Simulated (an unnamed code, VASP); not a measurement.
## Si in VASP and in the unnamed code

```
CELL_PARAMETERS angstrom
-1.58626 1.58626 2.73270
1.58626 -1.58626 2.73270
1.58626 1.58626 -2.73270
ATOMIC_POSITIONS crystal
Si 0.29191 0.29191 0.00000
Si 0.70809 0.70809 0.00000
```

Alike in both runs: task relaxation of cell and atoms; functional PBE; k mesh 8 × 8 × 8; occupations gaussian, width 0.1 eV; no spin polarisation.

|  | VASP | unnamed code |
| --- | --- | --- |
| version | VASP 6.6.1 | unnamed code |
| potentials or method | VASP PAW PBE potentials, release 64 (Si) | scalar-relativistic, plane waves, PAW |
| plane-wave cutoff (eV) | 600 | 420 |
| valence electrons in the cell | 8 | 8 |

|  | VASP | unnamed code | unnamed code less VASP |
| --- | --- | --- | --- |
| gap on the k mesh at the Fermi level, each at its own relaxed structure (eV) | none | none | - |
| relaxed volume (Å³/atom) | 17.60 | 17.56 | -0.038 |
| relaxed cell length with the largest relative difference (Å) | 3.900 | 3.896 | -0.0040 |
| energy change over the relaxation (meV/atom) | -369 | -371 | -1.7 |

A gap of «none» marks a metal or a gap that the smearing closes.

Caveats: the volume moved by over 15 % (VASP).

Time and hardware:

|  | VASP | unnamed code |
| --- | --- | --- |
| wall time | not given | 7.8 s |
| run on | 1 core | 1 thread |
| processor | Intel Xeon 6975P-C (Granite Rapids) | Arm Neoverse V1 |
| launch command | `mpirun -np 1 vasp_std > vasp.out` | `dft run input.yaml --threads 1 --pin off --max-ram 2560MiB --backend cpu --events-out ev --progress --plain --runs-dir out` |

Each run was timed once on a shared host, so it is rough. The unnamed code's time covers its whole relaxation, of 7 steps. The unnamed code was a development build. These times show the scale of the cost.
